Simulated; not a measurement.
The calculation used DFT PBE, scalar-relativistic, plane waves, PAW. The final run on the 14-atom cell used 420 eV, a Γ-centred 6×8×2 mesh, 0.10 eV smearing and no spin polarisation.

The zero of energy is the elements' standard structures at the same level; no fitted shifts are applied.

**Question.** Suggest a trial structure for a monoclinic metal made of Hf, Mo and Te, with a formation energy near −0.43 eV/atom and a density near 7.2 g/cm³, in a cell of 14 atoms.

**Answer.** HfTe5Mo, space group P2_1/m (No. 11). Around Hf lie 6 Te at 2.93–2.95 Å, 2 Te at 3.25 Å and 2 Hf at 3.72 Å; Te on its first site is surrounded by 3 Mo at 2.71–2.74 Å; Te on its second site has 3 Mo at 2.79–2.85 Å; Mo has 6 Te at 2.71–2.85 Å and 2 Mo at 2.86 Å; 3 more sites not described.

```cif
data_structure
_symmetry_space_group_name_H-M 'P2_1/m'
_symmetry_Int_Tables_number 11
_cell_length_a 6.0793
_cell_length_b 3.7206
_cell_length_c 18.6651
_cell_angle_alpha 90.000
_cell_angle_beta 94.453
_cell_angle_gamma 90.000
_cell_volume 420.91
loop_
_atom_site_label
_atom_site_type_symbol
_atom_site_symmetry_multiplicity
_atom_site_Wyckoff_symbol
_atom_site_fract_x
_atom_site_fract_y
_atom_site_fract_z
_atom_site_occupancy
Hf1 Hf 2 e 0.27216 0.25000 0.59168 1
Te1 Te 2 e 0.88654 0.25000 0.88934 1
Te2 Te 2 e 0.59985 0.25000 0.07801 1
Te3 Te 2 e 0.53499 0.75000 0.68602 1
Te4 Te 2 e 0.05293 0.75000 0.68529 1
Te5 Te 2 e 0.24283 0.75000 0.47005 1
Mo1 Mo 2 e 0.17888 0.25000 0.00679 1
```

| Quantity | Value |
| --- | --- |
| Volume per atom | 30.1 Å³ |
| Density | 7.2 g/cm³ |
| Formation energy | −0.43 eV/atom |
| Gap on the 6×8×2 mesh of the 14-atom cell | 0 eV (a metal) |

It was reached by relaxing an invented guess, and it needn't be the stable form of this composition. Other answers may fit too; this one was computed.

Weakly bound directions are ill-defined at this level, which has no dispersion term. Spin–orbit coupling, which can matter for Hf and Te, is left out. The reference form of Te is held partly by dispersion forces, which this level lacks. Symmetry constrained the relaxation, so the result can be a saddle point.

Wall time of the runs with 14 atoms in the input, where recorded: PBE single point, 50 s on 4 threads; PBE cell relaxation (2 runs), 83 s to 3.1 min each on 1 to 4 threads. They ran on Intel Xeon Platinum 8259CL (Skylake/Cascade Lake). Launch command of the longest: `dft run input.yaml --threads 1 --pin off --max-ram 2560MiB --backend cpu --events-out ev --progress --plain --runs-dir out`. Each time covers all that its run computed. The hosts were shared with other jobs. The program was a development build.
